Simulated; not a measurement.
Method: DFT PBE, scalar-relativistic, plane waves, PAW. All cells share a 420 eV cutoff and Γ-centred k meshes spaced about 0.3 Å⁻¹ or finer (0.25 for metals, 2π included). Collinear spin in cells that started with moments and kept them past the coarse steps, no spin elsewhere.

All energies are static (0 K, no zero-point motion). All come from trial cells, and lower structures may exist.

Question: Which of these relaxed structures of Na2Pd2O3 is the lowest in energy?
A.

```cif
data_structure
_symmetry_space_group_name_H-M 'I4/mmm'
_symmetry_Int_Tables_number 139
_cell_length_a 4.6613
_cell_length_b 4.6613
_cell_length_c 8.0732
_cell_angle_alpha 90.000
_cell_angle_beta 90.000
_cell_angle_gamma 90.000
_cell_volume 175.41
loop_
_atom_site_label
_atom_site_type_symbol
_atom_site_symmetry_multiplicity
_atom_site_Wyckoff_symbol
_atom_site_fract_x
_atom_site_fract_y
_atom_site_fract_z
_atom_site_occupancy
Na1 Na 4 e 0.50000 0.50000 0.27016 1
Pd1 Pd 4 c 0.00000 0.50000 0.00000 1
O1 O 4 d 0.50000 0.00000 0.25000 1
O2 O 2 b 0.50000 0.50000 0.00000 1
```

B.

```cif
data_structure
_symmetry_space_group_name_H-M 'Fmmm'
_symmetry_Int_Tables_number 69
_cell_length_a 6.2745
_cell_length_b 6.6794
_cell_length_c 10.3506
_cell_angle_alpha 90.000
_cell_angle_beta 90.000
_cell_angle_gamma 90.000
_cell_volume 433.79
loop_
_atom_site_label
_atom_site_type_symbol
_atom_site_symmetry_multiplicity
_atom_site_Wyckoff_symbol
_atom_site_fract_x
_atom_site_fract_y
_atom_site_fract_z
_atom_site_occupancy
Na1 Na 8 f 0.75000 0.75000 0.25000 1
Pd1 Pd 8 g 0.30284 0.00000 0.00000 1
O1 O 8 i 0.00000 0.00000 0.33946 1
O2 O 4 a 0.00000 0.00000 0.00000 1
```

C.

```cif
data_structure
_symmetry_space_group_name_H-M 'P4/mmm'
_symmetry_Int_Tables_number 123
_cell_length_a 4.6007
_cell_length_b 4.6007
_cell_length_c 4.1329
_cell_angle_alpha 90.000
_cell_angle_beta 90.000
_cell_angle_gamma 90.000
_cell_volume 87.48
loop_
_atom_site_label
_atom_site_type_symbol
_atom_site_symmetry_multiplicity
_atom_site_Wyckoff_symbol
_atom_site_fract_x
_atom_site_fract_y
_atom_site_fract_z
_atom_site_occupancy
Na1 Na 1 a 0.00000 0.00000 0.00000 1
Na2 Na 1 c 0.50000 0.50000 0.00000 1
Pd1 Pd 2 e 0.50000 0.00000 0.50000 1
O1 O 2 f 0.00000 0.50000 0.00000 1
O2 O 1 b 0.00000 0.00000 0.50000 1
```

Answer: A. It has space group I4/mmm (No. 139); the next, C, with space group P4/mmm (No. 123), lies 41 meV/atom higher. Largest moments: A 0.3 μB, C no spin, B no spin. Counting O atoms around Na and Pd (those within 1.25 times the shortest such distance or 1.15 times the sum of covalent radii; a plus sign parts nearer from farther groups; a slash parts the counts of unlike sites), the lowest has Na 5, Pd 2+2 and the next has Na 4/2+4, Pd 2+2.

A magnetic state wasn't ruled out in cells without spin, among them Fmmm. Another magnetic order may lie lower. Cells relaxed within their symmetry can be saddle points. Some candidate types were left out of the draw beforehand, so a known form may be missing.

Timing: 6 of the runs behind this (PBE cell relaxation; inputs of 7 atoms) took 51 s to 4.8 min of wall time each (median 1.7 min), on one thread of Arm Neoverse V1. Launch command: `dft run input.yaml --threads 1 --pin off --max-ram 2560MiB --backend cpu --events-out ev --progress --plain --runs-dir out`. The hosts were shared, and the program was a development build.
